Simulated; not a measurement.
Level of theory: DFT PBE, scalar-relativistic, plane waves, PAW. Settings: cutoff 420 eV, Γ-centred meshes spaced at most about 0.3 Å⁻¹, and about 0.25 Å⁻¹ or finer for metals (2π included), Gaussian smearing. No spin polarisation.

Temperature and zero-point effects are left out.

Compare these two cells of Ge7P, each relaxed at this level.

A.

```xyz
16
Lattice="4.0053 0.0000 0.0000 -2.0026 3.4687 0.0000 0.0000 0.0000 26.4034" Properties=species:S:1:pos:R:3 pbc="T T T"
Ge    0.0000    0.0000   15.1223
Ge    0.0000    2.3124   18.4642
Ge    0.0000    0.0000   17.6166
Ge    0.0000    2.3124    4.5918
Ge    2.0026    1.1562    5.4446
Ge    2.0026    1.1562   21.8115
Ge    0.0000    2.3124   20.9588
Ge    0.0000    0.0000    1.2459
Ge    0.0000    2.3124    2.0996
Ge    0.0000    0.0000   25.1575
Ge    2.0026    1.1562   24.3038
Ge    0.0000    0.0000   11.2811
Ge    2.0026    1.1562    7.9392
Ge    0.0000    0.0000    8.7868
P     2.0026    1.1562   14.1979
P     0.0000    2.3124   12.2055
```

B.

```xyz
8
Lattice="4.1404 0.0000 0.0000 0.0000 4.1404 0.0000 0.0000 0.0000 11.0354" Properties=species:S:1:pos:R:3 pbc="T T T"
Ge    2.0702    2.0702    2.6702
Ge    2.0702    0.0000    4.0899
Ge    2.0702    2.0702    8.3652
Ge    0.0000    2.0702    6.9455
Ge    2.0702    0.0000    9.7760
Ge    0.0000    0.0000    5.5177
Ge    0.0000    2.0702    1.2594
P     0.0000    0.0000    0.0000
```

Task: Which is lower in energy, and by how much?

Result: A is lower, by 25 meV/atom. A has space group P-3m1 (No. 164), 22.9 Å³/atom and no gap on its mesh; B has Ge and P ordered on diamond sites, space group P-4m2 (No. 115), 23.6 Å³/atom and no gap. Counting Ge atoms around P (those within 1.25 times the shortest such distance or 1.15 times the sum of covalent radii, 1.27 where that leaves under three), A has P 3 and B has P 4. A and B both hold Ge–Ge nets. Even the lower one lies +0.03 eV/atom against the reference forms of the elements (uncorrected), so neither is stable at this level. Both come from invented guesses.

For metals, differences of a few meV/atom aren't resolved. Weakly bound directions are ill-defined at this level, which has no dispersion term (P-3m1), and this can change margins and order among such cells. Cells relaxed within their symmetry can be saddle points.
